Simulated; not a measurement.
Below is a relaxed structure of Hf₃TiN₄. The cell was found from a structure generator's guess, not taken from experiment.

Theory: DFT PBE, scalar-relativistic, plane waves, PAW. Cutoff 420 eV, Γ-centred mesh, Gaussian smearing, no spin polarisation.

```cif
data_structure
_symmetry_space_group_name_H-M 'P 1'
_symmetry_Int_Tables_number 1
_cell_length_a 4.4905
_cell_length_b 4.4905
_cell_length_c 4.4905
_cell_angle_alpha 90.000
_cell_angle_beta 90.000
_cell_angle_gamma 90.000
_cell_volume 90.55
loop_
_atom_site_label
_atom_site_type_symbol
_atom_site_fract_x
_atom_site_fract_y
_atom_site_fract_z
_atom_site_occupancy
Hf1 Hf 0.50000 0.00000 0.00000 1
Hf2 Hf 0.00000 0.00000 0.50000 1
Hf3 Hf 0.00000 0.50000 0.00000 1
Ti1 Ti 0.50000 0.50000 0.50000 1
N1 N 0.00000 0.50000 0.50000 1
N2 N 0.50000 0.50000 0.00000 1
N3 N 0.00000 0.00000 0.00000 1
N4 N 0.50000 0.00000 0.50000 1
```

Energies over the elements count from the elements' standard structures at the same level (N₂ as a molecule), with no fitted energy shifts.

Problem. What space group does it have?

Solution. Pm-3m (No. 221), with Hf and Ti ordered on rock salt sites. Conventional cell: a = 4.490 Å. Around Hf lie 6 N at 2.25 Å, 4 Ti at 3.18 Å and 8 Hf at 3.18 Å; around Ti lie 6 N at 2.25 Å and 12 Hf at 3.18 Å; around N on a site of symmetry 4/mmm lie 2 Ti at 2.25 Å and 4 Hf at 2.25 Å; around N on a site of symmetry m-3m lie 6 Hf at 2.25 Å.

Problem. How far does it lie from the elements in energy?

Solution. −1.65 eV/atom. A negative formation energy is needed for stability but isn't enough: competing phases decide.

Problem. Is it a metal?

Solution. Yes, bands cross the Fermi level on the 8×8×8 mesh.

The last run used an 8×8×8 mesh for its 8-atom cell and Gaussian smearing of 0.10 eV. Spin–orbit coupling, which can matter for Hf, is left out. A structure relaxed within its symmetry needn't be a true minimum.

Wall times with 8 atoms in the input, where recorded: PBE single point, 46 s; PBE cell relaxation (2 runs), 66 s to 3.6 min each. They ran on one thread of AMD EPYC (Zen 3). Launch command: `dft run input.yaml --threads 1 --pin off --max-ram 2560MiB --backend cpu --events-out ev --progress --plain --runs-dir out`. Each time covers all that its run computed. The hosts were shared, so the times are rough. The program was a development build.
